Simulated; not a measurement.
**TiSe (zincblende): equation of state**

Aim: the bulk modulus of TiSe (zincblende) from energies at several volumes around the relaxed one. This structure was made by substitution into a known type, so it needn't be the compound's stable form.

Method: DFT PBE, scalar-relativistic, plane waves, PAW.

2 further runs of the same task are left out: 1 that didn't finish, 1 set aside as unsound or not needed. Runs told in other sessions of the task aren't counted.

## 1. The starting structure

It takes space group F-43m (No. 216, cubic). The conventional cell has a = 5.815 Å, b = 5.815 Å, c = 5.815 Å, α = 90.00°, β = 90.00°, γ = 90.00°. Ti (site symmetry -43m) is surrounded by 4 Se at 2.52 Å. Around Se (site symmetry -43m) lie 4 Ti at 2.52 Å.

As a file:

```
Ti Se
1.0
     0.00000    2.90749    2.90749
     2.90749    0.00000    2.90749
     2.90749    2.90749    0.00000
Ti Se
1 1
Direct
  0.00000 0.00000 0.00000
  0.25000 0.25000 0.25000
```

An earlier run at PBE left this cell at 24.578 Å³/atom and 0.06 GPa (10×10×10 mesh).

Volume factors to run: 0.980, 1.020, 0.960, 1.040, 1.070, 1.100, 0.945.

## 2. At 0.980 of the relaxed volume

input.yaml reads:

```yaml
crystal:
  lattice:
    - [0.0, 2.8879717428, 2.8879717428]
    - [2.8879717428, 0.0, 2.8879717428]
    - [2.8879717428, 2.8879717428, 0.0]
  atoms:
    - { symbol: Ti, position: [0.0, 0.0, 0.0], spin: 1.14 }
    - { symbol: Se, position: [0.25, 0.25, 0.25] }
basis:
  ecutwfc: 420
  ecutrho_ratio: 4
kpoints:
  mp_grid: { grid: [10, 10, 10] }
hamiltonian:
  xc: pbe
scf:
  occupations: { method: gaussian, width: 0.05 }
output:
  forces: true
  stress: true
  eigenvalues: true
  populations: true
magnetization:
  spin_polarized: true
```

Launch:

```sh
> dft run input.yaml --threads 2 --pin off --max-ram 2662MiB --backend cpu --events-out ev --progress --plain --runs-dir out
```

Standard output, shortened:

```text
Warning: RAYON_NUM_THREADS=2 ignored (pool sized by the plan → 2); use --threads N
[...]
Pseudopotentials: kind: paw
Pseudopotential: Ti, paw, valence charge 12, recommended cutoff 420 eV (normal), Ti.paw
Pseudopotential: Se, paw, valence charge 16, recommended cutoff 420 eV (normal), Se.paw
Functional definition: PBE
[...]
Crystal: 2 atoms, lattice volume = 48.174 Å³
Basis set: ecut = 420 eV, 941 PW (Γ), exchange–correlation on 60×60×60 points (8 copies of the dense FFT grid, shifted against one another)
Bands: 19, of which v1, the nominal top of the filled ones, is band 14 counted from 1 (13 counted from 0)
Symmetry: 24 space group operations
Space group: F-43m (ITA 216), of the structure as read, at distance tolerance 3.6e-5 Å
[...]
--- Forces (eV/Å), atoms counted from 1 ---
  atom   1  Ti     0.00000000    -0.00000000    -0.00000000
  atom   2  Se    -0.00000000     0.00000000    -0.00000000
[...]
--- Stress (GPa, compression-positive) ---
        1.094151      -0.000000      -0.000000
        0.000000       1.094151      -0.000000
       -0.000000      -0.000000       1.094151
  P = ⅓ Tr σ = 1.0942 GPa (10.942 kbar)
--- Band table (eV; the first three rows and the last of 94) ---
  k-point 0 ↑: bands = ["-48.3297", "-39.0081", "-39.0081", "-39.0081", "-38.9988", "-38.9988", "-24.6361", "-24.6361", "-24.6361", "-5.0826", "5.3422", "5.3422", "5.3422", "9.2286", "9.2286", "10.2873", "12.6199", "12.6199", "12.6199"]
[...]
--- Löwdin populations: 2 sites ---
  site symbol       q [e]    m [muB]
     0     Ti     11.4215     1.3240
     1     Se     16.4179    -0.0885
  spilling = 0.005733 (of n_electrons = 28.000000)
```

Wall time 15 s (2 threads of Arm Neoverse V2, shared host); peak memory 0.52 GiB.

Result: volume 24.087 Å³/atom, pressure 1.09 GPa, a metal on this mesh, spin moments in the atoms' spheres Ti 0.95 μB.

## 3. Scaling the volume by 1.020

input.yaml, as its differences from that of step 2:

```diff
@@ -2,5 +2,5 @@
   lattice:
-    - [0.0, 2.8879717428, 2.8879717428]
-    - [2.8879717428, 0.0, 2.8879717428]
-    - [2.8879717428, 2.8879717428, 0.0]
+    - [0.0, 2.9267410904, 2.9267410904]
+    - [2.9267410904, 0.0, 2.9267410904]
+    - [2.9267410904, 2.9267410904, 0.0]
   atoms:
```

Launch:

```sh
> dft run input.yaml --threads 2 --pin off --max-ram 2662MiB --backend cpu --events-out ev --progress --plain --runs-dir out
```

Standard output:

```text
Warning: RAYON_NUM_THREADS=2 ignored (pool sized by the plan → 2); use --threads N
Engine: dft, aarch64-unknown-linux-gnu
Pseudopotentials: kind: paw
Pseudopotential: Ti, paw, valence charge 12, recommended cutoff 420 eV (normal), Ti.paw
Pseudopotential: Se, paw, valence charge 16, recommended cutoff 420 eV (normal), Se.paw
Functional definition: PBE
  parameter kappa = 0.804
  parameter beta = 0.06672455060314922
  exchange = pbe_x(kappa = kappa, mu = beta*pi^2/3)
  correlation = pbe_c(beta = beta)
Crystal: 2 atoms, lattice volume = 50.140 Å³
Basis set: ecut = 420 eV, 941 PW (Γ), exchange–correlation on 60×60×60 points (8 copies of the dense FFT grid, shifted against one another)
Bands: 19, of which v1, the nominal top of the filled ones, is band 14 counted from 1 (13 counted from 0)
Symmetry: 24 space group operations
Space group: F-43m (ITA 216), of the structure as read, at distance tolerance 3.7e-5 Å
Magnetic group: BNS 216.74 (UNI 1576), of the structure as read, at distance tolerance 3.7e-5 Å
k-points: 47 of 1000 (time reversal used)
Non-local potential: Ti, projectors of the file, l = 0: 3, l = 1: 2, l = 2: 3, l = 3: 1
Non-local potential: Se, projectors of the file, l = 0: 2, l = 1: 2, l = 2: 3, l = 3: 1
PAW form: soft (Blöchl's): semilocal exchange-correlation on the pseudo side does not see the compensation charge
PAW one-centre angular grid: Ti, 590 points (default); XC on 64 Gauss nodes
PAW one-centre angular grid: Se, 590 points (default); XC on 64 Gauss nodes
Initial density: superposition of atomic densities (chi_scale 0.1, normalization cell, long waves kept (reshape's long-wave potential 0.00 eV rms))
Starting moments: Σ|m| = 1.14 μB on 1 of 2 sites
Initial wavefunctions: pseudopotential atomic-orbital guess
Functional: x = pbe(κ = 0.804, μ = 0.2195149727645171), c = pbe(β = 0.06672455060314922)
SCF iter   1: F=—  HF=-7969.932610 eV  |F-HF|=—  |Δ(HF+E_count)|=         —  Δρ=5.42e-2 (↑5.42e-2 ↓1.98e-2)  dr2=3.20e0  dr2_m=2.45e-1  M=1.716 μB ∫|m|=1.829 μB  β_m=0.30  ethr=3.10e-3  ⟨swp⟩=5.9  Hψ=7355  notcnv=0
Mixer restart at iter 1: flushing history
preconditioner: auto → Kerker (q_TF=auto, 2.476 Å⁻¹)  [metal: Δε(μ)=0.007 eV  Ē_g=6.948 eV  σ=0.050 eV  W_gap=0.08  n_scr=14 (ndim 8)  ℏωp=16.6 eV  f_vac=0.000  D(μ)=3.75/eV (n_scr^D=50)]
spin=Collinear: Kerker preconditioning applied to the charge; magnetization (m = ρ↑ − ρ↓) channel mixes plain (no charge-response kernel on spin).
SCF iter   2: F=—  HF=-7970.076928 eV  |F-HF|=—  |Δ(HF+E_count)|=   1.44e-1  Δρ=3.02e-2 (↑3.02e-2 ↓1.54e-2)  dr2=1.39e0  dr2_m=5.76e-2  M=1.624 μB ∫|m|=1.729 μB  β_m=0.51  ethr=3.10e-3  ⟨swp⟩=2.0  Hψ=3043  notcnv=0  defer=51
SCF iter   3: F=—  HF=-7970.000655 eV  |F-HF|=—  |Δ(HF+E_count)|=   7.63e-2  Δρ=7.51e-3 (↑7.51e-3 ↓7.02e-3)  dr2=1.10e-1  dr2_m=4.28e-3  M=1.527 μB ∫|m|=1.630 μB  β_m=0.74  ethr=3.10e-3  ⟨swp⟩=2.9  Hψ=2826  notcnv=0  defer=51
SCF iter   4: F=—  HF=-7969.970173 eV  |F-HF|=—  |Δ(HF+E_count)|=         —  Δρ=4.98e-3 (↑4.98e-3 ↓2.21e-3)  dr2=1.52e-2  dr2_m=3.94e-3  M=1.457 μB ∫|m|=1.563 μB  β_m=0.74  ethr=3.92e-4  ⟨swp⟩=2.1  Hψ=2980  notcnv=0  defer=51
Mixer restart at iter 4: flushing history
SCF iter   5: F=—  HF=-7969.974603 eV  |F-HF|=—  |Δ(HF+E_count)|=   4.43e-3  Δρ=1.41e-3 (↑1.41e-3 ↓1.19e-3)  dr2=3.00e-3  dr2_m=3.52e-4  M=1.444 μB ∫|m|=1.548 μB  β_m=0.87  ethr=5.43e-5  ⟨swp⟩=3.0  Hψ=3517  notcnv=0  defer=51
SCF iter   6: F=—  HF=-7969.975527 eV  |F-HF|=—  |Δ(HF+E_count)|=   9.24e-4  Δρ=6.54e-4 (↑6.54e-4 ↓4.76e-4)  dr2=8.90e-4  dr2_m=3.30e-5  M=1.435 μB ∫|m|=1.536 μB  β_m=0.85  ethr=1.07e-5  ⟨swp⟩=2.0  Hψ=3373  notcnv=0  defer=51
SCF iter   7: F=—  HF=-7969.975861 eV  |F-HF|=—  |Δ(HF+E_count)|=   3.34e-4  Δρ=3.24e-4 (↑3.24e-4 ↓2.23e-4)  dr2=2.64e-4  dr2_m=4.46e-6  M=1.433 μB ∫|m|=1.534 μB  β_m=0.93  ethr=3.18e-6  ⟨swp⟩=2.0  Hψ=3014  notcnv=0  defer=51
SCF iter   8: F=—  HF=-7969.975995 eV  |F-HF|=—  |Δ(HF+E_count)|=   1.33e-4  Δρ=1.02e-4 (↑9.02e-5 ↓1.02e-4)  dr2=4.11e-5  dr2_m=8.52e-8  M=1.432 μB ∫|m|=1.533 μB  β_m=0.96  ethr=9.41e-7  ⟨swp⟩=2.0  Hψ=2998  notcnv=0  defer=51
SCF iter   9: F=—  HF=-7969.976019 eV  |F-HF|=—  |Δ(HF+E_count)|=   2.40e-5  Δρ=1.45e-4 (↑1.45e-4 ↓4.20e-5)  dr2=1.58e-5  dr2_m=1.84e-6  M=1.431 μB ∫|m|=1.531 μB  β_m=0.91  ethr=1.47e-7  ⟨swp⟩=2.4  Hψ=2788  notcnv=0  defer=51
SCF iter  10: F=—  HF=-7969.976025 eV  |F-HF|=—  |Δ(HF+E_count)|=   6.60e-6  Δρ=2.24e-5 (↑2.24e-5 ↓2.16e-5)  dr2=1.64e-6  dr2_m=3.33e-9  M=1.431 μB ∫|m|=1.531 μB  β_m=0.96  ethr=5.64e-8  ⟨swp⟩=2.1  Hψ=2578  notcnv=0  defer=51
SCF iter  11: F=—  HF=-7969.976026 eV  |F-HF|=—  |Δ(HF+E_count)|=   1.17e-6  Δρ=1.06e-5 (↑1.06e-5 ↓6.40e-6)  dr2=9.79e-8  dr2_m=2.09e-8  M=1.431 μB ∫|m|=1.531 μB  β_m=0.98  ethr=5.86e-9  ⟨swp⟩=2.2  Hψ=2964  notcnv=0  defer=51
SCF iter  12: F=-7969.976026 eV  HF=-7969.976026 eV  |F-HF|=3.78e-8  |Δ(HF+E_count)|=   1.32e-8  Δρ=5.15e-6 (↑5.15e-6 ↓3.45e-6)  dr2=5.57e-8  dr2_m=8.77e-10  M=1.431 μB ∫|m|=1.531 μB  ethr=3.50e-10  ⟨swp⟩=4.6  Hψ=7430  notcnv=0
SCF 1 converged in 12 iterations: F = -7969.976026 eV  dr2 = 5.57e-8
SCF converged after 12 iterations
Magnetization: 1.4311 μB (14.7155 up, 13.2845 down)
Absolute magnetization: 1.5254 μB (∫|ρ↑−ρ↓|, with the PAW one-centre terms)
Spin contamination: 0.0110 ħ² per cell (⟨S²⟩ above its minimum at these occupations)
Per-site moments (μB) at R_I (Å): [(1.0775195137980211, 1.0455357555167943), (-0.035464317230657225, 1.0455357555167943)]
Free energy (F): -7969.976026 eV
Harris-Foulkes:  -7969.976026 eV  (|F-HF|=3.78e-8)
Internal energy: -7969.971173 eV  (E = F + TS)
E sigma→0 (E₀):  -7969.973600 eV
Entropy (-TS):   -0.004853 eV (-2.426 meV/atom)
Fermi energy:    8.942465 eV
--- Per-component energies (eV) ---
  E_band       = -603.132655
  E_kinetic    = 391.312877
  E_local      = -3724.497229  (includes V_loc(G=0)·N_el)
  E_nonlocal   = -584.776013
  E_hartree    = 1743.942264
  E_xc         = -201.126237
  E_vxc        = -219.405615  (∫ρ·V_xc dr)
  E_paw        = -2960.289317  (= ΣΔE_a)
  E_vpaw       = 46.350800  (= ΣTr[D̂ρ^β])
  E_aug_tail   = -0.000470  (compensation charges beyond the density's cutoff)
  E_ewald      = -2634.537049
  E_smearing   = -0.004853  (= −TS)
  E_closure    = -0.000000  (closes the sum)
  Σ components = -7969.976026   (vs F -7969.976026, Δ=0.00e0)
--- Forces (eV/Å), atoms counted from 1 ---
  atom   1  Ti     0.00000000    -0.00000000    -0.00000000
  atom   2  Se    -0.00000000     0.00000000     0.00000000
  max |Σ_I F_I| component: 1.23e-16 eV/Å
--- Stress (GPa, compression-positive) ---
       -1.064699       0.000000      -0.000000
        0.000000      -1.064699       0.000000
       -0.000000       0.000000      -1.064699
  P = ⅓ Tr σ = -1.0647 GPa (-10.647 kbar)
--- Band table (eV; the first three rows and the last of 94) ---
  k-point 0 ↑: bands = ["-48.8622", "-39.4435", "-39.4435", "-39.4435", "-39.4355", "-39.4355", "-25.1655", "-25.1655", "-25.1655", "-5.4140", "4.9610", "4.9610", "4.9610", "8.7159", "8.7159", "9.6366", "11.9463", "11.9463", "11.9463"]
  k-point 1 ↑: bands = ["-48.8621", "-39.4435", "-39.4435", "-39.4434", "-39.4355", "-39.4355", "-25.1680", "-25.1659", "-25.1659", "-5.3657", "4.7536", "4.9809", "4.9809", "8.6942", "8.6942", "9.9503", "11.6760", "11.8508", "11.8508"]
  k-point 2 ↑: bands = ["-48.8618", "-39.4435", "-39.4435", "-39.4432", "-39.4355", "-39.4355", "-25.1747", "-25.1669", "-25.1669", "-5.2362", "4.3031", "5.0291", "5.0291", "8.6706", "8.6706", "10.3840", "11.3228", "11.5776", "11.5776"]
  k-point 46 ↓: bands = ["-47.7411", "-39.4518", "-39.4517", "-39.4508", "-39.4446", "-39.4445", "-24.0680", "-24.0558", "-24.0523", "-4.7060", "4.1555", "4.6913", "5.2874", "8.6155", "9.6747", "10.5201", "10.6522", "11.3734", "14.5570"]
--- Löwdin populations: 2 sites ---
  site symbol       q [e]    m [muB]
     0     Ti     11.3910     1.4924
     1     Se     16.4548    -0.1007
  spilling = 0.005508 (of n_electrons = 28.000000)
```

It took 6.7 s on 2 threads of Arm Neoverse V2, shared host; peak memory 0.41 GiB.

Read off: volume 25.070 Å³/atom, pressure -1.06 GPa, a metal on this mesh, spin moments in the atoms' spheres Ti 1.08 μB.

## 4. Volume × 0.960

input.yaml reads:

```yaml
crystal:
  lattice:
    - [0.0, 2.8681904936, 2.8681904936]
    - [2.8681904936, 0.0, 2.8681904936]
    - [2.8681904936, 2.8681904936, 0.0]
  atoms:
    - { symbol: Ti, position: [0.0, 0.0, 0.0], spin: 1.05 }
    - { symbol: Se, position: [0.25, 0.25, 0.25] }
basis:
  ecutwfc: 420
  ecutrho_ratio: 4
kpoints:
  mp_grid: { grid: [10, 10, 10] }
hamiltonian:
  xc: pbe
scf:
  occupations: { method: gaussian, width: 0.05 }
output:
  forces: true
  stress: true
  eigenvalues: true
  populations: true
magnetization:
  spin_polarized: true
```

Launch:

```sh
> dft run input.yaml --threads 2 --pin off --max-ram 2662MiB --backend cpu --events-out ev --progress --plain --runs-dir out
```

Standard output, shortened:

```text
Warning: RAYON_NUM_THREADS=2 ignored (pool sized by the plan → 2); use --threads N
[...]
Pseudopotentials: kind: paw
Pseudopotential: Ti, paw, valence charge 12, recommended cutoff 420 eV (normal), Ti.paw
Pseudopotential: Se, paw, valence charge 16, recommended cutoff 420 eV (normal), Se.paw
Functional definition: PBE
[...]
Crystal: 2 atoms, lattice volume = 47.190 Å³
[...]
       -0.000000       0.000000       2.101672
  P = ⅓ Tr σ = 2.1017 GPa (21.017 kbar)
--- Band table (eV; the first three rows and the last of 94) ---
  k-point 0 ↑: bands = ["-48.0529", "-38.7861", "-38.7861", "-38.7861", "-38.7760", "-38.7760", "-24.3588", "-24.3588", "-24.3588", "-4.9094", "5.5450", "5.5450", "5.5450", "9.5095", "9.5095", "10.6518", "12.9742", "12.9742", "12.9742"]
[...]
--- Löwdin populations: 2 sites ---
  site symbol       q [e]    m [muB]
     0     Ti     11.4395     1.1337
     1     Se     16.3955    -0.0773
  spilling = 0.005895 (of n_electrons = 28.000000)
```

Run time: 13 s. Hardware: 2 threads of Arm Neoverse V2, shared host; peak memory 0.51 GiB.

Result: volume 23.595 Å³/atom, pressure 2.10 GPa, a metal on this mesh, spin moments in the atoms' spheres Ti 0.82 μB.

(Continued in part 2 of 3.)
